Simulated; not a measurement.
# Dielectric response of Ga2O3 (0001) films

Wanted: ε of corundum Ga2O3 (0001) by finite fields on slabs, and the band edges against the vacuum where run.

Calculated with an electronic-structure code; plane-wave DFT, PBEsol, built-in PAW, in the first sound run; inputs show where later runs differ.

### Step 1. The structure

The cell holds 15 atoms: 6 Ga and 9 O. Its edges and angles: a = 4.980 Å, b = 4.980 Å, c = 24.133 Å, α = 90.0°, β = 90.0°, γ = 120.0°. It derives from Ga2O3 (corundum Ga2O3). Vacuum lies along c.

### Step 2. Relaxation, 15 atoms, units 3

The structure is relaxed first, because levels and dipoles at a surface follow the positions of the outer atoms.

input.yaml

```yaml
crystal:
  lattice:
    - [4.98, 0.0, 0.0]
    - [-2.49, 4.31280651, 0.0]
    - [0.0, 0.0, 24.1330333333]
  atoms:
    - { symbol: Ga, position: [0.66666667, 0.33333333, 0.3729328127] }
    - { symbol: O, position: [0.305, 0.0, 0.4072502282] }
    - { symbol: O, position: [0.0, 0.305, 0.4072502282] }
    - { symbol: O, position: [0.695, 0.695, 0.4072502282] }
    - { symbol: Ga, position: [0.33333333, 0.66666667, 0.4415676438] }
    - { symbol: Ga, position: [0.0, 0.0, 0.4656825845] }
    - { symbol: O, position: [0.02833333, 0.66666667, 0.5] }
    - { symbol: O, position: [0.33333333, 0.36166667, 0.5] }
    - { symbol: O, position: [0.63833333, 0.97166667, 0.5] }
    - { symbol: Ga, position: [0.66666667, 0.33333333, 0.5343174155] }
    - { symbol: Ga, position: [0.33333333, 0.66666667, 0.5584323562] }
    - { symbol: O, position: [0.97166667, 0.33333333, 0.5927497718] }
    - { symbol: O, position: [0.66666667, 0.63833333, 0.5927497718] }
    - { symbol: O, position: [0.36166667, 0.02833333, 0.5927497718] }
    - { symbol: Ga, position: [0.0, 0.0, 0.6270671873] }
kpoints:
  mp_grid: { grid: [6, 6, 1] }
hamiltonian:
  xc: pbesol
scf:
  occupations: { method: fixed }
  convergence: { dr2_threshold: 1.0e-09 }
efield:
  axis: 3
  dipole_correction: true
  ramp_position: 0.97
  ramp_width: 0.06
relax:
  f_tol: 0.003
  max_steps: 100
output:
  write_potential: true
  write_density: true
  volumetric_format: npy
```

Started as:

```bash
$ dft run input.yaml --threads 16 --pin off --max-ram 32768MiB --backend cpu --events-out ev --progress --plain --runs-dir out
```

Numbers of over 12 decimals in the logs are rounded to 6 here.

The log of the run:

```text
Engine: dft, aarch64-unknown-linux-gnu
Pseudopotentials: kind: paw
Pseudopotential: Ga, paw, valence charge 13, recommended cutoff 420 eV (normal), Ga.paw
Pseudopotential: O, paw, valence charge 6, recommended cutoff 420 eV (normal), O.paw
Functional definition: PBEsol
  exchange = pbesol_x
  correlation = pbesol_c
Crystal: 15 atoms, lattice volume = 518.324 Å³
Basis set: ecut = 420 eV, 10131 PW (Γ), exchange–correlation on 72×72×324 points (8 copies of the dense FFT grid, shifted against one another)
Bands: 81, of which v1, the nominal top of the filled ones, is band 66 counted from 1 (65 counted from 0)
Symmetry: 3 space group operations
k-points: 8 of 36 (time reversal used)
Non-local potential: Ga, projectors of the file, l = 0: 2, l = 1: 2, l = 2: 3, l = 3: 1
Non-local potential: O, projectors of the file, l = 0: 2, l = 1: 2, l = 2: 1
PAW form: soft (Blöchl's): semilocal exchange-correlation on the pseudo side does not see the compensation charge
PAW frozen core: Ga, regenerated for the run's functional, and the local potential with it (the file was generated under x = pbe(κ = 0.804, μ = 0.219515), c = pbe(β = 0.066725))
PAW frozen core: O, regenerated for the run's functional, and the local potential with it (the file was generated under x = pbe(κ = 0.804, μ = 0.219515), c = pbe(β = 0.066725))
PAW one-centre angular grid: Ga, 590 points (default); XC on 64 Gauss nodes
PAW one-centre angular grid: O, 110 points (default); XC on 64 Gauss nodes
Initial density: superposition of atomic densities (neutral atoms: chi_scale 0, normalization atom), corrected by the library's trained network
Initial wavefunctions: pseudopotential atomic-orbital guess
Functional: x = pbesol(κ = 0.804, μ = 0.123457), c = pbesol(β = 0.046)
SCF iter   1: F=—  HF=-27506.036028 eV  |F-HF|=—  |Δ(HF+E_count)|=         —  Δρ=9.42e-3  dr2=3.71e-1  ethr=1.77e-3  p=0.000 e·Å  D=2.41e-13 V/Å  ΔV_dip=-0.00 eV  dr2_dipole=3.85e-7  V_vac-E_F(+/−)=4.54/4.54 eV  ⟨swp⟩=5.0  Hψ=2159  notcnv=0  defer=105
efield: sawtooth ramp at fractional position 0.9700 (set: `efield.ramp_position`, or a place that a band, a saddle search or an elastic batch's reference lends), width 0.0600; the density the first Hamiltonian is built on has a dipole p = 0.000 e·Å; the dipole correction subtracts the counter field D = 2.41e-13 V/Å, which shifts the + side's vacuum level by -0.00 eV against the − side's; the planar-averaged density in the ramp window peaks in size at 5.4e-6 e/Å³
preconditioner: auto → Resta (q_TF=auto, 2.172 Å⁻¹)  ε∞=2.5  [insulator: Δε(μ)=0.000 eV  Ē_g=15.086 eV  n_scr=94 (ndim 8)  ℏωp=18.7 eV  f_vac=0.658  ε∞_Penn≈2.5  vacuum switching on, ρ_ref=1.7e-2 e/Å³]
SCF iter   2: F=—  HF=-27505.954042 eV  |F-HF|=—  |Δ(HF+E_count)|=   8.20e-2  Δρ=3.47e-3  dr2=1.14e-1  ethr=2.81e-4  p=-0.000 e·Å  D=-1.06e-4 V/Å  ΔV_dip=0.00 eV  dr2_dipole=7.93e-7  V_vac-E_F(+/−)=4.70/4.70 eV  ⟨swp⟩=2.1  Hψ=1230  notcnv=0  defer=104  κ⁻¹=1.0e0(r=1)
density mixer auto → broyden: gapped, with many states about μ (density of states about μ 0.87 of a free-electron gas's, 94 screened modes)
SCF iter   3: F=—  HF=-27505.936498 eV  |F-HF|=—  |Δ(HF+E_count)|=   1.75e-2  Δρ=1.36e-3  dr2=1.15e-2  ethr=8.63e-5  p=0.000 e·Å  D=1.58e-6 V/Å  ΔV_dip=-0.00 eV  dr2_dipole=9.13e-9  V_vac-E_F(+/−)=4.40/4.40 eV  ⟨swp⟩=2.0  Hψ=786  notcnv=0  defer=104  κ⁻¹=6.6e-2(r=2)
SCF iter   4: F=—  HF=-27505.935434 eV  |F-HF|=—  |Δ(HF+E_count)|=   1.06e-3  Δρ=4.35e-4  dr2=7.76e-4  ethr=8.68e-6  p=0.000 e·Å  D=3.00e-5 V/Å  ΔV_dip=-0.00 eV  dr2_dipole=8.06e-7  V_vac-E_F(+/−)=4.40/4.40 eV  ⟨swp⟩=2.0  Hψ=948  notcnv=0  defer=104  κ⁻¹=1.1e-3(r=3)
SCF iter   5: F=—  HF=-27505.935846 eV  |F-HF|=—  |Δ(HF+E_count)|=   4.12e-4  Δρ=1.49e-4  dr2=3.00e-4  ethr=5.88e-7  p=-0.001 e·Å  D=-2.17e-4 V/Å  ΔV_dip=0.01 eV  dr2_dipole=5.28e-5  V_vac-E_F(+/−)=4.36/4.36 eV  ⟨swp⟩=2.1  Hψ=939  notcnv=0  defer=104  κ⁻¹=6.1e-4(r=4)
SCF iter   6: F=—  HF=-27505.935902 eV  |F-HF|=—  |Δ(HF+E_count)|=   5.61e-5  Δρ=1.99e-4  dr2=8.46e-4  ethr=2.27e-7  p=0.001 e·Å  D=4.29e-4 V/Å  ΔV_dip=-0.01 eV  dr2_dipole=2.04e-4  V_vac-E_F(+/−)=4.35/4.36 eV  ⟨swp⟩=2.0  Hψ=724  notcnv=0  defer=104  κ⁻¹=2.3e-4(r=5)
SCF iter   7: F=—  HF=-27505.935872 eV  |F-HF|=—  |Δ(HF+E_count)|=   3.05e-5  Δρ=4.44e-5  dr2=1.15e-5  ethr=2.27e-7  p=-0.000 e·Å  D=-1.02e-5 V/Å  ΔV_dip=0.00 eV  dr2_dipole=6.54e-9  V_vac-E_F(+/−)=4.35/4.35 eV  ⟨swp⟩=1.4  Hψ=597  notcnv=0  defer=104  κ⁻¹=1.2e-5(r=6)
SCF iter   8: F=—  HF=-27505.935940 eV  |F-HF|=—  |Δ(HF+E_count)|=   6.84e-5  Δρ=2.14e-5  dr2=2.20e-6  ethr=8.68e-9  p=-0.000 e·Å  D=-6.34e-7 V/Å  ΔV_dip=0.00 eV  dr2_dipole=1.10e-7  V_vac-E_F(+/−)=4.34/4.34 eV  ⟨swp⟩=2.1  Hψ=904  notcnv=0  defer=104  κ⁻¹=2.2e-6(r=7)
SCF iter   9: F=—  HF=-27505.935943 eV  |F-HF|=—  |Δ(HF+E_count)|=   3.25e-6  Δρ=1.11e-5  dr2=8.63e-7  ethr=1.67e-9  p=-0.000 e·Å  D=-7.71e-6 V/Å  ΔV_dip=0.00 eV  dr2_dipole=4.57e-8  V_vac-E_F(+/−)=4.34/4.34 eV  ⟨swp⟩=2.9  Hψ=1134  notcnv=0  defer=104  κ⁻¹=9.8e-7(r=8)
SCF iter  10: F=—  HF=-27505.935944 eV  |F-HF|=—  |Δ(HF+E_count)|=   2.42e-7  Δρ=3.71e-6  dr2=5.28e-8  ethr=6.54e-10  p=0.000 e·Å  D=3.88e-6 V/Å  ΔV_dip=-0.00 eV  dr2_dipole=1.74e-9  V_vac-E_F(+/−)=4.34/4.34 eV  ⟨swp⟩=2.1  Hψ=661  notcnv=0  defer=104  κ⁻¹=5.7e-7(r=8)
SCF iter  11: F=—  HF=-27505.935944 eV  |F-HF|=—  |Δ(HF+E_count)|=   1.04e-7  Δρ=1.41e-6  dr2=1.33e-8  ethr=4.00e-11  p=-0.000 e·Å  D=-5.63e-7 V/Å  ΔV_dip=0.00 eV  dr2_dipole=8.48e-10  V_vac-E_F(+/−)=4.34/4.34 eV  ⟨swp⟩=2.1  Hψ=1053  notcnv=0  defer=104  κ⁻¹=1.4e-6(r=8)
SCF iter  12: F=—  HF=-27505.935944 eV  |F-HF|=—  |Δ(HF+E_count)|=   2.88e-8  Δρ=5.85e-7  dr2=2.31e-9  ethr=1.01e-11  p=0.000 e·Å  D=2.30e-7 V/Å  ΔV_dip=-0.00 eV  dr2_dipole=2.43e-10  V_vac-E_F(+/−)=4.34/4.34 eV  ⟨swp⟩=2.0  Hψ=1029  notcnv=0  defer=104  κ⁻¹=8.1e-7(r=8)
SCF iter  13: F=-27505.935944 eV  HF=-27505.935944 eV  |F-HF|=5.53e-10  |Δ(HF+E_count)|=   1.83e-9  Δρ=1.91e-7  dr2=1.37e-10  ethr=1.00e-12  p=-0.000 e·Å  D=-6.82e-8 V/Å  ΔV_dip=0.00 eV  dr2_dipole=6.72e-12  V_vac-E_F(+/−)=4.34/4.34 eV  ⟨swp⟩=8.1  Hψ=3894  notcnv=0
SCF 1 converged in 13 iterations: F = -27505.935944 eV  dr2 = 1.37e-10
  greatest PAW one-centre occupation: 0.998 electrons in one spin orbital (limit 2), on the Ga atom at site 4 (counted from 0), in its partial waves of l = 2
relax step   1: F+E_penalty+E_count = -27505.93594386 eV  Δ(F+E_penalty+E_count) = +0.000e0 eV  max|allowed force component| = 4.952e0 eV/Å  Δτ_max = 0.0000 Å  (13 SCF iters, accepted)
Initial density: handed on by an earlier stage of this run
[...]
relax step   7: F+E_penalty+E_count = -27509.79636137 eV  Δ(F+E_penalty+E_count) = -8.948e-4 eV  max|allowed force component| = 9.826e-3 eV/Å  Δτ_max = 0.0043 Å  (7 SCF iters, accepted)
SCF iter   1: F=—  HF=-27509.796308 eV  |F-HF|=—  |Δ(HF+E_count)|=         —  Δρ=5.75e-5  dr2=1.08e-5  ethr=1.03e-7  p=-0.000 e·Å  D=-1.92e-7 V/Å  ΔV_dip=0.00 eV  dr2_dipole=9.22e-12  V_vac-E_F(+/−)=7.17/7.17 eV  ⟨swp⟩=2.0  Hψ=1320  notcnv=0  defer=104
efield: sawtooth ramp at fractional position 0.9700 (set: `efield.ramp_position`, or a place that a band, a saddle search or an elastic batch's reference lends), width 0.0600; the density the first Hamiltonian is built on has a dipole p = -0.000 e·Å; the dipole correction subtracts the counter field D = -1.92e-7 V/Å, which shifts the + side's vacuum level by +0.00 eV against the − side's; the planar-averaged density in the ramp window peaks in size at 1.2e-5 e/Å³
preconditioner: auto → Resta (q_TF=auto, 2.172 Å⁻¹)  ε∞=2.2  [insulator: Δε(μ)=3.169 eV  Ē_g=16.762 eV  n_scr=94 (ndim 8)  ℏωp=18.7 eV  f_vac=0.692  ε∞_Penn≈2.2  vacuum switching on, ρ_ref=2.0e-2 e/Å³]
SCF iter   2: F=—  HF=-27509.796372 eV  |F-HF|=—  |Δ(HF+E_count)|=   6.42e-5  Δρ=2.37e-5  dr2=1.19e-6  ethr=8.15e-9  p=0.000 e·Å  D=4.07e-7 V/Å  ΔV_dip=-0.00 eV  dr2_dipole=2.68e-15  V_vac-E_F(+/−)=7.17/7.17 eV  ⟨swp⟩=2.0  Hψ=922  notcnv=0  defer=104  κ⁻¹=1.0e0(r=1)
density mixer auto → broyden: gapped, where msr1 would fit the directions that read negative (density of states about μ 0.01 of a free-electron gas's, 94 screened modes)
SCF iter   3: F=—  HF=-27509.796372 eV  |F-HF|=—  |Δ(HF+E_count)|=   1.45e-7  Δρ=8.90e-6  dr2=1.80e-7  ethr=9.03e-10  p=0.000 e·Å  D=4.09e-7 V/Å  ΔV_dip=-0.00 eV  dr2_dipole=1.33e-13  V_vac-E_F(+/−)=7.17/7.17 eV  ⟨swp⟩=2.0  Hψ=1044  notcnv=0  defer=104  κ⁻¹=7.3e-2(r=2)
SCF iter   4: F=—  HF=-27509.796372 eV  |F-HF|=—  |Δ(HF+E_count)|=   5.88e-9  Δρ=2.70e-6  dr2=2.65e-8  ethr=1.36e-10  p=0.000 e·Å  D=4.95e-7 V/Å  ΔV_dip=-0.00 eV  dr2_dipole=2.62e-15  V_vac-E_F(+/−)=7.17/7.17 eV  ⟨swp⟩=2.0  Hψ=1103  notcnv=0  defer=104  κ⁻¹=8.4e-3(r=3)
SCF iter   5: F=—  HF=-27509.796372 eV  |F-HF|=—  |Δ(HF+E_count)|=   4.54e-9  Δρ=5.99e-7  dr2=1.09e-9  ethr=2.00e-11  p=0.000 e·Å  D=4.99e-7 V/Å  ΔV_dip=-0.00 eV  dr2_dipole=9.06e-13  V_vac-E_F(+/−)=7.17/7.17 eV  ⟨swp⟩=2.0  Hψ=1046  notcnv=0  defer=104  κ⁻¹=3.7e-4(r=4)
SCF iter   6: F=-27509.796372 eV  HF=-27509.796372 eV  |F-HF|=1.00e-9  |Δ(HF+E_count)|=  5.46e-11  Δρ=2.66e-7  dr2=2.02e-10  ethr=1.00e-12  p=0.000 e·Å  D=2.94e-7 V/Å  ΔV_dip=-0.00 eV  dr2_dipole=5.10e-14  V_vac-E_F(+/−)=7.17/7.17 eV  ⟨swp⟩=8.4  Hψ=4325  notcnv=0
SCF 8 converged in 6 iterations: F = -27509.796372 eV  dr2 = 2.02e-10
relax step   8: F+E_penalty+E_count = -27509.79637211 eV  Δ(F+E_penalty+E_count) = -1.074e-5 eV  max|allowed force component| = 1.308e-3 eV/Å  Δτ_max = 0.0006 Å  (6 SCF iters, accepted)
NSCF: frozen V_eff on 8 k-points
the band table was solved once a step of the walk had ended and its energy, with any forces and stress, was formed, with the checks that follow a solve (4133 applications of the Hamiltonian). They found nothing against the state; the energy, forces and stress were not computed again (output.eigenvalues in the input reference)
WARN: The output density's exchange-correlation potential varies sharply where the density is thin. Do not read a vacuum level from v_tot or v_xc, or from such a field of the output density. On a cell that repeats whose density bears no net charge and no dipole along the vacuum's axis use v_es (v_loc + v_h of the components); under efield.dipole_correction with no amplitude use v_es + v_field, which holds any externa [...]
SCF converged after 6 iterations
Stability not checked: this state was not tested for a lower state beside it, because the mixer in use, unlike msr1, does not test its closes by its own steps (another_mixer; see scf.mixing.algorithm and scf.lower_state_search)
Free energy (F): -27509.796372 eV
Harris-Foulkes:  -27509.796372 eV  (|F-HF|=1.00e-9)
Internal energy: -27509.796372 eV  (E = F + TS)
E sigma→0 (E₀):  -27509.796372 eV
Fermi energy:    -2.682549 eV
Dipole field:    D = 0.000000 V/Å  (p = 0.000001 e·Å, saw-weighted, corrected)
Work function:   Φ+ = 7.1707 eV   Φ− = 7.1707 eV
Levels:          The Fermi level and band energies are counted from a zero that moves with the ramp; work functions are not
--- Per-component energies (eV) ---
  E_band       = -1538.417790
  E_kinetic    = 2279.831189
  E_local      = -177817.788462  (includes V_loc(G=0)·N_el)
  E_nonlocal   = 3038.093357
  E_hartree    = 87509.744440
  E_xc         = -1060.720938
  E_vxc        = -1184.251065  (∫ρ·V_xc dr)
  E_paw        = -13118.982926  (= ΣΔE_a)
  E_vpaw       = -2873.813401  (= ΣTr[D̂ρ^β])
  E_aug_tail   = 0.021441  (compensation charges beyond the density's cutoff)
  E_efield     = 0.000000  (sawtooth field / dipole correction)
  E_vefield    = -0.000000  (∫n·V_field dr)
  E_ewald      = 71654.510069
  E_core_change = 5.495458  (= ΣΔE_core)
  E_smearing   = -0.000000  (= −TS)
  E_closure    = -0.000000  (closes the sum)
  Σ components = -27509.796372   (vs F -27509.796372, Δ=0.00e0)
--- Forces (eV/Å), atoms counted from 1 ---
  atom   1  Ga    -0.00000000     0.00000000     0.00043056
  atom   2  O      0.00052312    -0.00011602     0.00034610
  atom   3  O     -0.00016108     0.00051104     0.00034610
  atom   4  O     -0.00036203    -0.00039503     0.00034610
  atom   5  Ga    -0.00000000    -0.00000000    -0.00130801
  atom   6  Ga    -0.00000000     0.00000000     0.00047392
  atom   7  O      0.00096960    -0.00000019     0.00000339
  atom   8  O     -0.00048463     0.00083979     0.00000339
  atom   9  O     -0.00048496    -0.00083960     0.00000339
  atom  10  Ga    -0.00000000    -0.00000000    -0.00048217
  atom  11  Ga    -0.00000000     0.00000000     0.00129877
  atom  12  O      0.00052305     0.00011608    -0.00034273
  atom  13  O     -0.00036206     0.00039493    -0.00034273
  atom  14  O     -0.00016100    -0.00051102    -0.00034273
  atom  15  Ga    -0.00000000     0.00000000    -0.00043443
  max |Σ_I F_I| component: 1.09e-6 eV/Å
--- Band table (eV; the first three rows and the last of 8) ---
  k-point 0: bands = [... 62 lower, -2.7988, -2.7988, -2.7223, -2.7223, 0.4858, 1.8965, 3.4439, 3.9537, ... 11 higher]
  k-point 1: bands = [... 62 lower, -2.9299, -2.8707, -2.7924, -2.7583, 1.1018, 2.2298, 3.6210, 4.0199, ... 11 higher]
  k-point 2: bands = [... 62 lower, -3.0975, -2.9702, -2.8888, -2.8523, 2.2500, 2.7909, 3.8088, 3.8942, ... 11 higher]
  k-point 7: bands = [... 62 lower, -3.1022, -2.8546, -2.8414, -2.8414, 3.0244, 3.0244, 3.8060, 3.8060, ... 11 higher]
--- Relaxed structure (8 steps of the walk, 8 accepted, 0 SCFs on fresh bases) ---
  F+E_penalty+E_count = -27509.79637211 eV   max|allowed force component| = 1.308e-3 eV/Å
  atoms:
    - { symbol: Ga, position: [0.666667, 0.333333, 0.407674] }
    - { symbol: O, position: [0.303544, -0.017014, 0.406332] }
    - { symbol: O, position: [0.017014, 0.320558, 0.406332] }
    - { symbol: O, position: [0.679442, 0.696456, 0.406332] }
    - { symbol: Ga, position: [0.333333, 0.666667, 0.443758] }
    - { symbol: Ga, position: [-3.371044741839239e-18, -2.4123093214742476e-19, 0.456194] }
    - { symbol: O, position: [0.015913, 0.666667, 0.500000] }
    - { symbol: O, position: [0.333333, 0.349246, 0.500000] }
    - { symbol: O, position: [0.650754, 0.984087, 0.500000] }
    - { symbol: Ga, position: [0.666667, 0.333333, 0.543806] }
    - { symbol: Ga, position: [0.333333, 0.666667, 0.556242] }
    - { symbol: O, position: [0.987225, 0.350347, 0.593668] }
    - { symbol: O, position: [0.649653, 0.636877, 0.593668] }
    - { symbol: O, position: [0.363123, 0.012775, 0.593668] }
    - { symbol: Ga, position: [-1.2428445552289478e-17, -2.412309321474256e-19, 0.592326] }
```

It took 24 s on 16 threads of Arm Neoverse V1, shared host; peak memory 1.9 GiB.

Relaxation path:

```
step  energy less that of the first step (eV)  largest force component (eV/Å)
   1                                   0.0000                          4.9519
   2                                  -1.8421                          3.5573
   3                                  -3.0868                          1.6293
   4                                  -3.6457                          0.7615
   5                                  -3.8532                          0.1255
   6                                  -3.8595                          0.1184
   7                                  -3.8604                          0.0098
   8                                  -3.8604                          0.0013
```

Forces are held to the 3 operations that the run works with; a distortion that breaks them can't arise in this run.

The atoms that moved most (Å):

```
atom      dx      dy      dz  length
 Ga1   0.000   0.000   0.838   0.838
Ga15   0.000   0.000  -0.838   0.838
Ga10   0.000   0.000   0.229   0.229
 Ga6   0.000   0.000  -0.229   0.229
  O4  -0.081   0.006  -0.022   0.084
  O2   0.035  -0.073  -0.022   0.084
  O3   0.046   0.067  -0.022   0.084
 O13  -0.081  -0.006   0.022   0.084
```

Numbers from this step:

```
gap on the k-mesh             : 3.168 eV
dipole along the normal       : 1.38e-6 e·Å
ionisation energy, upper face : 7.171 eV
electron affinity, upper face : 4.002 eV
```

Running mean over 2.238 Å of the planar mean; the ramp of the sawtooth is left out. The electron's electrostatic potential energy less the highest filled level by z:

```
z (Å)  electron's electrostatic potential energy less the highest filled level (eV)
    3                                                                          7.17
    4                                                                          7.17
    5                                                                          7.17
    6                                                                          7.17
    7                                                                          7.16
    8                                                                          6.70
    9                                                                          1.25
   10                                                                         -4.03
   11                                                                         -4.65
   12                                                                         -3.09
   13                                                                         -4.38
   14                                                                         -4.48
   15                                                                         0.343
   16                                                                          6.40
   17                                                                          7.15
   18                                                                          7.17
   19                                                                          7.17
   20                                                                          7.17
   21                                                                          7.17
```

The relaxation took 8 steps and lowered the energy by 3.9 eV; the largest force on the free atoms ends at 0.0013 eV/Å.

The gap is 3.17 eV, with the valence edge 7.17 eV and the conduction edge 4.00 eV under the upper vacuum level.

(Continued in part 2 of 7.)

[Logs are printed without paths, hosts, clocks, repeated set-up lines and the standing remarks that a program may print on its own settings, such as how far it seeks lower states.]

[Hosts, paths, dates, database ids (printed as entryN), source tags and the programs' standing remarks are cut or masked in the printed files.]

[Maps of the electrostatic potential energy from the program leave out the sawtooth potential of an applied field or a dipole correction, so their vacuum need not be flat; planar profiles and work functions include it.]
